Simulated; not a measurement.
Relaxing chromium (hcp)

Computed with DFT, LDA (PW92), plane waves (420 eV) with PAW, scalar-relativistic. (PAW data from PBE, frozen cores regenerated.)

k-point mesh 14×14×8, Fermi-Dirac smearing 0.05 eV, starting moments 1.50 ×2 μB. Cell and atoms relax.

Starting structure:

```
CELL_PARAMETERS angstrom
2.56926 0.00000 0.00000
-1.28463 2.22504 0.00000
0.00000 0.00000 4.19560
ATOMIC_POSITIONS crystal
Cr 0.33333 0.66667 0.25000
Cr 0.66667 0.33333 0.75000
```

What cell does the relaxation end in?

P6_3/mmc with a = 2.433 Å, c = 4.353 Å (c/a = 1.789); 11.16 Å³ per atom against 11.99 at the start (-7.0 %).

How much energy does the relaxation gain?

92.3 meV per atom.

Path of the relaxation (the plane waves are chosen anew near the end, which can shift the energy a little):

| step | E − E(final) (meV/atom) | V (Å³/atom) | P (GPa) | max force (eV/Å) |
| --- | --- | --- | --- | --- |
| 0 | 92.28 | 11.993 | -17.51 | 0.000 |
| 1 | 26.55 | 11.225 | -2.20 | 0.000 |
| 2 | 6.22 | 10.921 | 5.89 | 0.000 |
| 3 | 0.63 | 11.053 | 2.68 | 0.000 |
| 4 | -0.13 | 11.156 | 0.05 | 0.000 |
| 5 | 0.00 | 11.156 | 0.01 | 0.000 |
| 6 | 0.00 | 11.157 | 0.00 | 0.000 |
| 7 | 0.00 | 11.157 | 0.00 | 0.000 |

Which magnetic state does it end in?

non-magnetic.

The run behind this (2 atoms in its input) took 31 s (wall time) on 2 threads (processor not recorded). The program was a development build.
